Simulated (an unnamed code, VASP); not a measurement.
# SrTiSe3 in two plane-wave programs, part 2 of 2

Wanted: the spread between two codes on one cell, functional and k mesh. The cell is generated by rule, not measured, and may not be a known phase. The two relaxations start from unlike cells of this crystal (the structure described is the unnamed code's start), so only their ends are compared.

VASP 6.6.1 and the unnamed code.

So far: Set-up; VASP: relaxation of cell and atoms, LDA.

The structure was built from a prototype and need not be the compound's stable phase.

**3. The unnamed code: relaxation of cell and atoms, LDA**

Level of this step: the unnamed code beside VASP: Kohn-Sham DFT, plane waves, LDA (unnamed code).

The unnamed code runs on its default PAW (the set named soft_2) files.

Its own start cell and the same functional (in two slightly different forms), mesh and smearing now go to the unnamed code, which takes its cutoff from its data sets.

input.yaml

```yaml
crystal:
  lattice:
    - [4.899528169, 4.899528169, 0.0]
    - [4.899528169, 0.0, 4.899528169]
    - [4.899528169, 0.0, -4.899528169]
  atoms:
    - { symbol: Sr, position: [0.0, 0.0, 0.0] }
    - { symbol: Sr, position: [0.0, 0.5, 0.5] }
    - { symbol: Ti, position: [0.5, 0.25, 0.75] }
    - { symbol: Ti, position: [0.5, 0.75, 0.25] }
    - { symbol: Se, position: [0.5, -0.0612303858, 0.5612303858] }
    - { symbol: Se, position: [0.5, 0.5612303858, -0.0612303858] }
    - { symbol: Se, position: [0.0, 0.5, 0.0] }
    - { symbol: Se, position: [0.0, 0.0, 0.5] }
    - { symbol: Se, position: [0.5, 0.0612303858, 0.0612303858] }
    - { symbol: Se, position: [0.5, 0.4387696142, 0.4387696142] }
kpoints:
  mp_grid: { grid: [6, 6, 6] }
hamiltonian:
  xc: lda
scf:
  occupations: { method: methfessel_paxton, width: 0.15 }
output:
  forces: true
  stress: true
  eigenvalues: true
relax:
  adjacent_minimum: "off"
  f_tol: 0.002
  max_steps: 120
  cell: { stress_tol: 0.03 }
```

Command:

```sh
$ dft run input.yaml --threads 8 --pin off --max-ram 14336MiB --backend cpu --events-out ev --progress --plain --runs-dir out
```

Numbers of over 12 decimals in the logs are rounded to 6 here.

The log of the run:

```text
Engine: dft, aarch64-unknown-linux-gnu
Pseudopotentials: kind: paw
Pseudopotential: Sr, paw, valence charge 10, recommended cutoff 420 eV (normal), Sr.paw
Pseudopotential: Ti, paw, valence charge 12, recommended cutoff 420 eV (normal), Ti.paw
Pseudopotential: Se, paw, valence charge 16, recommended cutoff 420 eV (normal), Se.paw
Functional definition: SPW92
  exchange = slater_x
  correlation = pw_c
Crystal: 10 atoms, lattice volume = 235.230 Å³
Basis set: ecut = 420 eV, 4645 PW (Γ)
Bands: 84, of which v1, the nominal top of the filled ones, is band 70 counted from 1 (69 counted from 0)
Symmetry: 16 space group operations
Space group: I4/mcm (ITA 140), of the structure as read, at distance tolerance 6.2e-5 Å
k-points: 30 of 216
Non-local potential: Sr, projectors of the file, l = 0: 3, l = 1: 2, l = 2: 2
Non-local potential: Ti, projectors of the file, l = 0: 3, l = 1: 2, l = 2: 3, l = 3: 1
Non-local potential: Se, projectors of the file, l = 0: 2, l = 1: 2, l = 2: 3, l = 3: 1
PAW form: soft (Blöchl's): semilocal exchange-correlation on the pseudo side does not see the compensation charge
PAW frozen core: Sr, regenerated for the run's functional, and the local potential with it (the file was generated under x = pbe(κ = 0.804, μ = 0.219515), c = pbe(β = 0.066725))
PAW frozen core: Ti, regenerated for the run's functional, and the local potential with it (the file was generated under x = pbe(κ = 0.804, μ = 0.219515), c = pbe(β = 0.066725))
PAW frozen core: Se, regenerated for the run's functional, and the local potential with it (the file was generated under x = pbe(κ = 0.804, μ = 0.219515), c = pbe(β = 0.066725))
PAW one-centre angular grid: Sr, 110 points (default); XC on 64 Gauss nodes
PAW one-centre angular grid: Ti, 590 points (default); XC on 64 Gauss nodes
PAW one-centre angular grid: Se, 590 points (default); XC on 64 Gauss nodes
Initial density: superposition of atomic densities (neutral atoms: chi_scale 0, normalization atom), corrected by the library's trained network
Initial wavefunctions: pseudopotential atomic-orbital guess
Functional: x = slater, c = lda
SCF iter   1: F=—  HF=-44102.938150 eV  |F-HF|=—  |Δ(HF+E_count)|=         —  Δρ=4.75e-3  dr2=2.14e-2  ethr=1.77e-3  ⟨swp⟩=8.0  Hψ=10785  notcnv=0
preconditioner: auto → Kerker (q_TF=auto, 2.502 Å⁻¹)  [metal: Δε(μ)=0.071 eV  Ē_g=9.865 eV  σ=0.150 eV  W_gap=0.38  n_scr=58 (ndim 8)  ℏωp=18.8 eV  f_vac=0.016  D(μ)=1.44/eV (n_scr^D=0)]
SCF iter   2: F=—  HF=-44102.938204 eV  |F-HF|=—  |Δ(HF+E_count)|=   5.35e-5  S|Δr|=    0.00e0  Δρ=2.80e-3  dr2=9.58e-3  ethr=1.53e-5  ⟨swp⟩=3.0  Hψ=5341  notcnv=0
SCF iter   3: F=—  HF=-44102.937770 eV  |F-HF|=—  |Δ(HF+E_count)|=   4.33e-4  S|Δr|=    0.00e0  Δρ=1.02e-3  dr2=4.04e-3  ethr=6.84e-6  ⟨swp⟩=1.9  Hψ=2771  notcnv=0
SCF iter   4: F=—  HF=-44102.937637 eV  |F-HF|=—  |Δ(HF+E_count)|=   1.33e-4  S|Δr|=    0.00e0  Δρ=9.71e-4  dr2=3.90e-3  ethr=2.88e-6  ⟨swp⟩=2.0  Hψ=3422  notcnv=0
SCF iter   5: F=—  HF=-44102.937315 eV  |F-HF|=—  |Δ(HF+E_count)|=   3.22e-4  S|Δr|=    0.00e0  Δρ=4.00e-4  dr2=7.92e-4  ethr=2.79e-6  ⟨swp⟩=1.6  Hψ=2392  notcnv=0
SCF iter   6: F=—  HF=-44102.937230 eV  |F-HF|=—  |Δ(HF+E_count)|=   8.49e-5  S|Δr|=    0.00e0  Δρ=1.42e-4  dr2=1.29e-4  ethr=5.66e-7  ⟨swp⟩=1.6  Hψ=2382  notcnv=0
SCF iter   7: F=—  HF=-44102.937216 eV  |F-HF|=—  |Δ(HF+E_count)|=   1.40e-5  S|Δr|=    0.00e0  Δρ=4.43e-5  dr2=1.39e-5  ethr=9.19e-8  ⟨swp⟩=2.0  Hψ=2515  notcnv=0
SCF iter   8: F=—  HF=-44102.937076 eV  |F-HF|=—  |Δ(HF+E_count)|=   1.41e-4  S|Δr|=    0.00e0  Δρ=1.16e-5  dr2=4.74e-7  ethr=9.95e-9  ⟨swp⟩=2.0  Hψ=3273  notcnv=0
SCF iter   9: F=-44102.937075 eV  HF=-44102.937075 eV  |F-HF|=3.54e-8  |Δ(HF+E_count)|=   1.39e-7  S|Δr|=    0.00e0  Δρ=4.43e-6  dr2=7.31e-8  ethr=7.14e-11  ⟨swp⟩=8.1  Hψ=13230  notcnv=0
SCF 1 converged in 9 iterations: F = -44102.937075 eV  dr2 = 7.31e-8
  greatest PAW one-centre occupation: 1.000 electrons in one spin orbital (limit 2), on the Se atom at site 7 (counted from 0), in its partial waves of l = 2
relax step   1: F+E_penalty+E_count = -44102.93707535 eV  Δ(F+E_penalty+E_count) = +0.000e0 eV  max|allowed force component| = 6.437e-2 eV/Å  Δτ_max = 0.0000 Å  P = -0.829 GPa  Ω = 235.230 Å³  (9 SCF iters, dr2 threshold 1.00e-7 eV, accepted)
Crystal: 10 atoms, lattice volume = 229.509 Å³
Basis set: ecut = 420 eV, 4469 PW (Γ)
Initial density: handed on by an earlier stage of this run
Initial wavefunctions: those handed on with the density
iter 1 solved again at ethr=7.23e-5 eV; its pass at ethr=3.10e-3 eV (dr2=1.01e-1 eV) is discarded
SCF iter   1: F=—  HF=-44103.140722 eV  |F-HF|=—  |Δ(HF+E_count)|=         —  Δρ=6.33e-3  dr2=1.03e-1  ethr=7.23e-5  ⟨swp⟩=2.0  Hψ=11448  notcnv=0
[...]
preconditioner: auto → Resta (q_TF=auto, 2.516 Å⁻¹)  ε∞=4.7  [insulator: Δε(μ)=0.180 eV  Ē_g=9.962 eV  σ=0.150 eV  W_gap=0.60  n_scr=60 (ndim 8)  ℏωp=19.1 eV  f_vac=0.008  D(μ)=1.37/eV (n_scr^D=0)  ε∞_Penn≈4.7]
SCF iter   2: F=—  HF=-44103.258687 eV  |F-HF|=—  |Δ(HF+E_count)|=   4.20e-4  S|Δr|=    0.00e0  Δρ=3.00e-4  dr2=5.09e-6  ethr=1.41e-8  ⟨swp⟩=2.0  Hψ=3009  notcnv=0
SCF iter   3: F=—  HF=-44103.258789 eV  |F-HF|=—  |Δ(HF+E_count)|=   1.02e-4  S|Δr|=    0.00e0  Δρ=1.22e-5  dr2=3.88e-8  ethr=3.63e-9  ⟨swp⟩=1.6  Hψ=3294  notcnv=0
SCF iter   4: F=—  HF=-44103.258789 eV  |F-HF|=—  |Δ(HF+E_count)|=   1.19e-7  S|Δr|=    0.00e0  Δρ=1.34e-6  dr2=2.43e-9  ethr=2.77e-11  ⟨swp⟩=2.2  Hψ=4617  notcnv=0
SCF iter   5: F=—  HF=-44103.258789 eV  |F-HF|=—  |Δ(HF+E_count)|=  2.84e-10  S|Δr|=    0.00e0  Δρ=3.43e-7  dr2=1.79e-10  ethr=1.74e-12  ⟨swp⟩=2.0  Hψ=4470  notcnv=0
SCF iter   6: F=-44103.258789 eV  HF=-44103.258789 eV  |F-HF|=2.91e-11  |Δ(HF+E_count)|=  2.18e-11  S|Δr|=    0.00e0  Δρ=5.12e-8  dr2=8.21e-12  ethr=1.00e-12  ⟨swp⟩=5.6  Hψ=9937  notcnv=0
SCF 8 converged in 6 iterations: F = -44103.258789 eV  dr2 = 8.21e-12
relax step   8: F+E_penalty+E_count = -44103.25878863 eV  Δ(F+E_penalty+E_count) = +4.993e-4 eV  max|allowed force component| = 3.568e-4 eV/Å  Δτ_max = 0.0000 Å  P = +0.002 GPa  Ω = 227.619 Å³  stress off target by 1.68e-2 GPa  SCF on the basis re-selected at this cell (its energy is not comparable with the rows above)  (6 SCF iters)
basis re-selected at this cell: Δ(F+E_penalty+E_count) = +4.993e-4 eV, ΔP = +0.002 GPa vs the last step (what re-selecting the basis moved, of the pressure what is left beyond the Pulay correction that the steps carried, after the strain that the cell walked since its last selection, with what the two solves' SCF thresholds leave and, on support functions, any second-order correction that the steps lacked; it is no measure of the basis error at this ecutwfc). The dense FFT grid was sized anew with the basis: this SCF ran on 48×45×45 points, the steps before it on 48×48×48, so part of this shift can come from that change (see relax.cell in the input reference). [rest of the remark cut]
SCF converged after 6 iterations
Stability not checked: this state was not tested for a lower state beside it, because cold or Methfessel-Paxton smearing, or corrected tetrahedra, fill the levels in a way that the test cannot read (fill_not_monotonic; see scf.lower_state_search)
Free energy (F): -44103.258789 eV
Harris-Foulkes:  -44103.258789 eV  (|F-HF|=2.91e-11)
Internal energy: -44103.261995 eV  (E = F + TS)
E sigma→0 (E₀):  -44103.259590 eV
Entropy (-TS):   0.003207 eV (0.321 meV/atom)
Fermi energy:    9.989129 eV
Step filling:    the computed levels leave a gap of 0.0091 eV = 0.1 smearing widths at the electron count; against every level under it full and every level over it empty, smearing changes F+E_penalty+E_count by +0.380 meV and its σ→0 estimate by -0.422 meV
--- Per-component energies (eV) ---
  E_band       = -2683.800741
  E_kinetic    = 1763.316799
  E_local      = -17937.218646  (includes V_loc(G=0)·N_el)
  E_nonlocal   = -3105.557727
  E_hartree    = 8453.236145
  E_xc         = -1167.077272
  E_vxc        = -1169.597034  (∫ρ·V_xc dr)
  E_paw        = -18149.652167  (= ΣΔE_a)
  E_vpaw       = 858.786916  (= ΣTr[D̂ρ^β])
  E_aug_tail   = -0.003409  (compensation charges beyond the density's cutoff)
  E_ewald      = -13974.850064
  E_core_change = 14.544345  (= ΣΔE_core)
  E_smearing   = 0.003207  (= −TS)
  E_closure    = 0.000000  (closes the sum)
  Σ components = -44103.258789   (vs F -44103.258789, Δ=0.00e0)
--- Forces (eV/Å), atoms counted from 1 ---
  atom   1  Sr     0.00000000    -0.00000000     0.00000000
  atom   2  Sr    -0.00000000     0.00000000     0.00000000
  atom   3  Ti     0.00000000    -0.00000000    -0.00000000
  atom   4  Ti     0.00000000    -0.00000000     0.00000000
  atom   5  Se     0.00000000     0.00000000    -0.00035676
  atom   6  Se    -0.00000000    -0.00000000     0.00035676
  atom   7  Se    -0.00000000     0.00000000     0.00000000
  atom   8  Se     0.00000000    -0.00000000    -0.00000000
  atom   9  Se     0.00035676     0.00000000     0.00000000
  atom  10  Se    -0.00035676    -0.00000000     0.00000000
  max |Σ_I F_I| component: 1.39e-17 eV/Å
--- Stress (GPa, compression-positive) ---
       -0.005579      -0.000000      -0.000000
       -0.000000       0.016799       0.000000
       -0.000000       0.000000      -0.005579
  P = ⅓ Tr σ = 0.0019 GPa (0.019 kbar)
--- Band table (eV; the first three rows and the last of 30) ---
  k-point 0: bands = [... 66 lower, 8.9878, 9.3617, 10.0004, 10.1772, 10.1772, 10.2476, 10.2476, 10.5525, ... 10 higher]
  k-point 1: bands = [... 66 lower, 9.0848, 9.2747, 9.3541, 9.7947, 10.1525, 10.1973, 10.5535, 11.0105, ... 10 higher]
  k-point 2: bands = [... 66 lower, 8.8307, 8.9368, 9.1802, 9.4222, 10.3539, 10.3540, 10.8790, 11.0001, ... 10 higher]
  k-point 29: bands = [... 66 lower, 7.8588, 7.9392, 10.0250, 10.1895, 10.1895, 10.4858, 10.9917, 10.9917, ... 10 higher]
--- Relaxed structure (7 steps of the walk, 7 accepted, 1 SCFs on fresh bases) ---
  F+E_penalty+E_count = -44103.25878863 eV   max|allowed force component| = 3.568e-4 eV/Å   (the final SCF, on the basis selected at the relaxed cell)
  cell:  # Å, volume = 227.6190 Å³
    - [4.672037, 5.213939, 0]
    - [4.672037, 0.0, 4.672037]
    - [4.672037, 0.0, -4.672037]
  atoms:
    - { symbol: Sr, position: [0, 0, 0] }
    - { symbol: Sr, position: [0, 0.5, 0.5] }
    - { symbol: Ti, position: [0.500000, 0.250000, 0.75] }
    - { symbol: Ti, position: [0.500000, 0.75, 0.250000] }
    - { symbol: Se, position: [0.500000, -0.081351, 0.581351] }
    - { symbol: Se, position: [0.500000, 0.581351, -0.081351] }
    - { symbol: Se, position: [0, 0.5, 0.0] }
    - { symbol: Se, position: [0, 0.0, 0.5] }
    - { symbol: Se, position: [0.500000, 0.081351, 0.081351] }
    - { symbol: Se, position: [0.500000, 0.418649, 0.418649] }
```

It took 39 s on 8 threads of Arm Neoverse V2, shared host; peak memory 1.4 GiB.

The column dr2 measures how far the density is from self-consistency, as an energy; F and HF (Harris–Foulkes) agree once it is small.

**4. Differences**

Known differences besides the potentials themselves: the data sets hold 140 valence electrons in the unnamed code (on its default PAW (the set named soft_2) files) and 80 in VASP; the cutoff is 420 eV in the unnamed code and 500 eV in VASP; VASP's log shows a relativistic correction to its local exchange, the unnamed code's none; the unnamed code adds a Pulay correction to the stress that steers its cell, VASP none. Total energies have different zeros and are not compared.

Compared:

```
                                         quantity  unnamed   VASP  difference
                                      volume (Å³)  227.62  228.36     -0.32 %
edge a after relaxation, in the typed setting (Å)   7.001   7.010     -0.13 %
edge b after relaxation, in the typed setting (Å)   6.607   6.613     -0.08 %
```

**5. Summary of results**

| Quantity | Value |
| --- | --- |
| difference in volume (relaxation of cell and atoms, LDA) | -0.32 % |

The difference in volume is -0.32 % (relaxation of cell and atoms, LDA), within the 1.2 % picked in this series as the mark of a large difference, as far as the stopping tolerances let one tell. The data sets hold unlike numbers of valence electrons (140 in the unnamed code and 80 in VASP), so part of the differences may come from the potentials. 1 further pair of this series is not shown here. How closely two codes agree says nothing of how well the functional describes the real material.

[Lines on the potential files, build, host, timing and source positions are cut from VASP's logs without a mark.]

[Logs are printed without paths, hosts, clocks, repeated set-up lines and the standing remarks that a program may print on its own settings, such as how far it seeks lower states.]

[Hosts, paths, dates, database ids (printed as entryN), source tags and the programs' standing remarks are cut or masked in the printed files.]

[VASP runs that did not converge can be left out without a line of their own.]
